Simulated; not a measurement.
# Mo2S4 sheet: levels of theory, part 2 of 2

Aim: for Mo2S4 sheet, compare levels of theory.

DFT LDA, spin-orbit coupling, plane waves, PAW, and further levels as typed in the inputs. The steps go on from the part before.

**3. Single point: r2SCAN with spin-orbit coupling**

input.yaml

```yaml
crystal:
  lattice:
    - [3.16, 0.0, 0.0]
    - [-1.58, 2.736640276, 0.0]
    - [0.0, 0.0, 27.28]
  atoms:
    - { symbol: S, position: [0.6666666667, 0.3333333333, 0.3299120235] }
    - { symbol: Mo, position: [0.3333333333, 0.6666666667, 0.3872800587] }
    - { symbol: S, position: [0.6666666667, 0.3333333333, 0.4446480938] }
    - { symbol: S, position: [0.3333333333, 0.6666666667, 0.5553519062] }
    - { symbol: Mo, position: [0.6666666667, 0.3333333333, 0.6127199413] }
    - { symbol: S, position: [0.3333333333, 0.6666666667, 0.6700879765] }
  periodic: [true, true, false]
scf:
  occupations: { method: gaussian, width: 0.01 }
  n_extra_bands: 8
output:
  eigenvalues: true
  eigenstates:
    kpoints:
      - [0.333333, 0.333333, 0.0]
      - [0.0, 0.0, 0.0]
      - [0.133333, 0.133333, 0.0]
      - [0.15, 0.15, 0.0]
      - [0.166667, 0.166667, 0.0]
      - [0.183333, 0.183333, 0.0]
      - [0.2, 0.2, 0.0]
    top_band: c5
    e_range: [-2.5, 2.5]
kpoints:
  mp_grid: { grid: [12, 12, 1] }
hamiltonian:
  xc: r2scan
  pseudopotentials: { kind: paw_fr }
magnetization:
  noncollinear: true
  spin_orbit: true
```

Command:

```
$ dft run input.yaml --threads 4 --pin off --max-ram 14336MiB --backend cpu --events-out ev --progress --plain --runs-dir out
```

What it wrote, cut to the lines that bear on the results:

```text
Warning: crystal.periodic: the lattice vector that does not repeat stood 0.000° off the slab's normal, 27.280 Å along it as the deck builds it. The run solves the slab on a vector along the normal, 42.360 Å long, with every atom where it was (on the deck's vector they left 18.00 Å outside [...]
Warning: RAYON_NUM_THREADS=4 ignored (pool sized by the plan → 4); use --threads N
[...]
scf.n_extra_bands = 8 over 52 filled bands (N_el = 52.0): the run solves 60 bands
[...]
Pseudopotentials: kind: paw_fr
Pseudopotential: S, paw_fr, valence charge 6, recommended cutoff 500 eV (meta_gga), S.paw#standard-fr
Pseudopotential: Mo, paw_fr, valence charge 14, recommended cutoff 500 eV (meta_gga), Mo.paw#standard-fr
Functional definition: r2SCAN
[...]
non-collinear run that drives no moment, with spin-orbit: no starting moment large enough to seed its density (crystal.atoms[].spin), no starting occupations that ask for one, no magnetisation constraint and no magnetic field, so the semilocal B_xc is pinned to zero
[...]
SCF iter  13: F=-13551.600375 eV  HF=-13551.600375 eV  |F-HF|=3.05e-9  |Δ(HF+E_count)|=   2.07e-9  Δρ=1.47e-6  dr2=9.27e-9  dr2_τ=7.46e-11  dr2_m=0.00e0 (ungated)  ethr=1.92e-10  |M|=0.00e0 ∫|m|=0.00e0 μB  |m|>n=0.0e0 m-floor=0.0e0 τ_xc=0.0e0  ⟨swp⟩=2.5  Hψ=1176  notcnv=0
[...]
NSCF: frozen V_eff on 7 k-points
SCF converged after 13 iterations
Magnetization: |M| = 0.0000 μB,  M = (+0.0000, +0.0000, +0.0000) μB
Absolute magnetization: 0.0000 μB (∫|m|)
  site 0: m = (+0.0000, +0.0000, +0.0000) μB, |m| = 0.0000 μB  (R = 0.99 Å)
  site 1: m = (+0.0000, +0.0000, +0.0000) μB, |m| = 0.0000 μB  (R = 0.99 Å)
  site 2: m = (+0.0000, +0.0000, +0.0000) μB, |m| = 0.0000 μB  (R = 0.99 Å)
  site 3: m = (+0.0000, +0.0000, +0.0000) μB, |m| = 0.0000 μB  (R = 0.99 Å)
  site 4: m = (+0.0000, +0.0000, +0.0000) μB, |m| = 0.0000 μB  (R = 0.99 Å)
  site 5: m = (+0.0000, +0.0000, +0.0000) μB, |m| = 0.0000 μB  (R = 0.99 Å)
Free energy (F): -13551.600375 eV
[...]
E sigma→0 (E₀):  -13551.600375 eV
Fermi energy:    -4.977148 eV
[...]
--- Band table (eV; the first three rows and the last of 19) ---
[...]
  the weakly bound empty levels are not read free of the cell's end (spinor_tau)
```

It took 78 s on 4 threads of Intel Xeon Platinum 8488C (Sapphire Rapids), shared host; peak memory 3 GiB.

**4. Single point: HSE06, no spin, mesh 6×6×1**

Changes to input.yaml since step 3:

```diff
@@ -30,8 +30,4 @@
 kpoints:
-  mp_grid: { grid: [12, 12, 1] }
+  mp_grid: { grid: [6, 6, 1] }
 hamiltonian:
-  xc: r2scan
-  pseudopotentials: { kind: paw_fr }
-magnetization:
-  noncollinear: true
-  spin_orbit: true
+  xc: hse06
```

Command:

```
$ dft run input.yaml --threads 4 --pin off --max-ram 14336MiB --backend cpu --events-out ev --progress --plain --runs-dir out
```

What it wrote, cut to the lines that bear on the results:

```text
Warning: crystal.periodic: the lattice vector that does not repeat stood 0.000° off the slab's normal, 27.280 Å along it as the deck builds it. The run solves the slab on a vector along the normal, 42.360 Å long, with every atom where it was (on the deck's vector they left 18.00 Å outside [...]
Warning: RAYON_NUM_THREADS=4 ignored (pool sized by the plan → 4); use --threads N
[...]
scf.n_extra_bands = 8 over 26 filled bands (N_el = 52.0): the run solves 34 bands
[...]
Pseudopotentials: kind: paw
Pseudopotential: S, paw, valence charge 6, recommended cutoff 420 eV (normal), S.paw
Pseudopotential: Mo, paw, valence charge 14, recommended cutoff 420 eV (normal), Mo.paw
Functional definition: HSE06
[...]
Crystal: 6 atoms, lattice volume = 366.320 Å³
Basis set: ecut = 420 eV, 7077 PW (Γ)
Bands: 34, of which v1, the nominal top of the filled ones, is band 26 counted from 1 (25 counted from 0)
Symmetry: 12 space group operations
Space group: P-3m1 (ITA 164), of the structure as read, at distance tolerance 7.2e-5 Å
k-points: 7 of 36
[...]
SCF 1 stopped early in 6 iterations: F = -13525.569479 eV  dr2 = 1.46e-4
[...]
Frozen-core exchange: fock
[...]
SCF 2 stopped early in 8 iterations: F = -13531.610668 eV  dr2 = 2.26e-6
hybrid outer 1: dexx = +1.727e-2 eV, tail = 2.61e-5 eV
[...]
Frozen-core exchange: fock
[...]
SCF iter   3: F=-13531.610589 eV  HF=-13531.610589 eV  |F-HF|=9.87e-9  |Δ(HF+E_count)|=   1.66e-8  Δρ=1.74e-6  dr2=5.73e-8  ethr=1.18e-10  ⟨swp⟩=3.0  Hψ=458  notcnv=0
[...]
hybrid outer 2: dexx = +4.569e-7 eV, tail = 1.29e-7 eV, Δε = 9.56e-4 eV (about 7.01e-5 eV left of the loop's levels)
NSCF: frozen V_eff on 7 k-points
hybrid SCF converged: 2 outer / 11 inner (+6 warm-up), last move |dexx| = 4.57e-7 eV, tail = 1.29e-7 eV
Stability not checked: this state was not tested for a lower state beside it, because the functional holds exact exchange (a hybrid, or Hartree-Fock), whose exchange loop this test does not read (fock_operator; see scf.lower_state_search)
Free energy (F): -13531.610589 eV
Frozen-core exchange: fock
[...]
E sigma→0 (E₀):  -13531.610589 eV
Fermi energy:    -5.031719 eV
[...]
--- Band table (eV; the first three rows and the last of 7) ---
[...]
  the weakly bound empty levels are not read free of the cell's end (exact_exchange)
```

Run time: 2.5 min. Hardware: 4 threads of Intel Xeon Platinum 8488C (Sapphire Rapids), shared host; peak memory 5.3 GiB.

**5. Summary of results**

The summary covers parts 1 to 2.

| step | level | k mesh | energy (eV) | gap on the mesh (eV) | time |
| --- | --- | --- | --- | --- | --- |
| 2 | LDA with spin-orbit coupling | 12×12×1 | -13171.887 | 1.21 | 48 s |
| 3 | r2SCAN with spin-orbit coupling | 12×12×1 | -13551.600 | 1.37 | 78 s |
| 4 | HSE06 | 6×6×1 | -13531.611 | 1.80 | 2.5 min |

Totals of different systems or levels have different zeros; only balanced differences at one level mean anything.

**Reading.** The rows set the runs side by side; convergence of the settings was not tested in this session.
